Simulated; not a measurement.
These are results of DFT PBE, scalar-relativistic, plane waves, PAW, not measurements. The screen uses 420 eV, coarse Γ-centred meshes (up to 0.6 Å⁻¹ on the start cell), Gaussian smearing of 0.15 eV, tolerances of 0.08 eV/Å and 0.8 GPa and 16 steps at most, with the symmetry of each start kept. Magnetic atoms start with parallel moments. Energies are free energies per atom, good to about 0.1 eV/atom between metallic cells, end volumes are rough, and groups of ends are read at 0.1 Å.

Two unrelaxed guesses for LaTiF5:

A.

```xyz
7
Lattice="3.8122 0.0000 0.0000 0.0000 3.8122 0.0000 0.0000 0.0000 6.7491" Properties=species:S:1:pos:R:3 pbc="T T T"
La    1.9061    1.9061    0.0000
Ti    0.0000    0.0000    3.3746
F     0.0000    1.9061    2.0001
F     0.0000    1.9061    4.7490
F     1.9061    0.0000    2.0001
F     1.9061    0.0000    4.7490
F     0.0000    0.0000    0.0000
```

B.

```xyz
7
Lattice="5.5629 0.0000 0.0000 0.0000 5.5629 0.0000 0.0000 0.0000 3.8772" Properties=species:S:1:pos:R:3 pbc="T T T"
La    0.0000    0.0000    0.0000
Ti    2.7814    2.7814    1.9386
F     3.3700    0.0000    0.0000
F     2.1929    0.0000    0.0000
F     0.0000    3.3700    0.0000
F     0.0000    2.1929    0.0000
F     2.7814    2.7814    0.0000
```

Question: Compare their energies before and after the relaxation.

Answer: As given, A is lower by 4.17 eV/atom. Relaxed, A is lower by 0.92 eV/atom, so the order holds. A goes from P4/mmm at 14.0 Å³/atom to P4/mmm at 12.3 Å³/atom and gains 0.09 eV/atom. B goes from P4/mmm at 17.1 Å³/atom to P4/mmm at 26.7 Å³/atom and gains 3.34 eV/atom. The closest pair in A goes from Ti–F at 2.35 Å to Ti–F at 2.26 Å. The closest pair in B goes from F–F at 1.18 Å to Ti–F at 1.94 Å. At the end: counting F atoms around La and Ti (those within 1.25 times the shortest such distance or 1.15 times the sum of covalent radii, 1.27 where that leaves under three), A has La 12, Ti 8 and B has La 4, Ti 2.

No dispersion correction is applied, so the spacing and binding between layers, chains or molecules are poorly described (P4/mmm at 26.7 Å³/atom), and this can change margins and order among such cells. Other magnetic orders may lie lower.

Timing: of two of the runs behind this (PBE cell relaxation; inputs of 7 atoms), the shorter needed 40 s of wall time and the longer 2.4 min, on one thread of Intel Xeon Platinum 8259CL (Skylake/Cascade Lake). Launch command: `dft run input.yaml --threads 1 --pin off --max-ram 2560MiB --backend cpu --events-out ev --progress --plain --runs-dir out`. The hosts were shared, and the program was a development build.
